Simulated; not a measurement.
## Structure relaxation of NbSn2

Theory: DFT PBE, scalar-relativistic, plane waves, PAW. Cutoff 420 eV, Γ-centred k mesh, Gaussian smearing, no spin polarisation in the final step.

The start puts NbSn2 on the Cu2Sb structure type (P4/nmm, No. 129), with Nb in place of Sb, Sn in place of Cu, at a guessed volume.

```
Nb Sn
1.0
     4.37532    0.00000    0.00000
     0.00000    4.37532    0.00000
     0.00000    0.00000    6.67587
Nb Sn
2 4
Cartesian
  0.0000 2.1877 4.6731
  2.1877 0.0000 2.0028
  0.0000 0.0000 0.0000
  2.1877 2.1877 0.0000
  0.0000 2.1877 1.8025
  2.1877 0.0000 4.8734
```

Steps on the 4×4×4 mesh (6 atoms). 11 of 12 steps are shown, and the free energy counts from the last. Trial steps that were taken back and renewals of the plane-wave basis can be among the rows.

| step | ΔF (meV/atom) | V (Å³/atom) | P (GPa) | largest force component (eV/Å) |
| --- | --- | --- | --- | --- |
| 1 | 715.7 | 21.30 | 12.28 | 4.015 |
| 2 | 457.0 | 22.46 | 3.45 | 1.586 |
| 3 | 291.5 | 22.48 | 1.84 | 0.887 |
| 4 | 181.8 | 22.56 | 0.63 | 0.551 |
| 5 | 65.7 | 22.30 | 0.74 | 0.495 |
| 6 | 20.8 | 21.99 | 1.87 | 0.535 |
| 7 | 15.5 | 22.46 | -1.26 | 0.195 |
| 8 | 13.5 | 22.25 | -0.03 | 0.016 |
| 9 | 2.2 | 22.25 | 0.70 | 0.039 |
| 10 | 0.2 | 22.36 | 0.24 | 0.020 |
| 12 | 0.0 | 22.43 | -0.07 | 0.014 |

A final relaxation ran on a 10×10×6 mesh. The relaxed crystal, P4/nmm (No. 129):

```
Nb Sn
1.0
     3.98013    0.00000    0.00000
     0.00000    3.98013    0.00000
     0.00000    0.00000    8.48240
Nb Sn
2 4
Direct
  0.00000 0.50000 0.74165
  0.50000 0.00000 0.25835
  0.00000 0.00000 0.00000
  0.50000 0.50000 0.00000
  0.00000 0.50000 0.38558
  0.50000 0.00000 0.61442
```

- Volume per atom: 22.40 Å³
- Density: 8.16 g/cm³
- Energy over the elements: 0.05 eV/atom
- Gap on the 10×10×6 mesh: 0 eV (a metal)

Energies over the elements count from the elements' standard structures at the same level, with no empirical corrections.

The final run used a 10×10×6 mesh on its 6-atom cell and 0.10 eV smearing. The k mesh leaves about 4 meV/atom of noise in metals.

A structure relaxed within its symmetry needn't be a true minimum.

Cost: 3 runs of about 5.4 core-minutes in all, on Arm Neoverse V1 (shared hosts).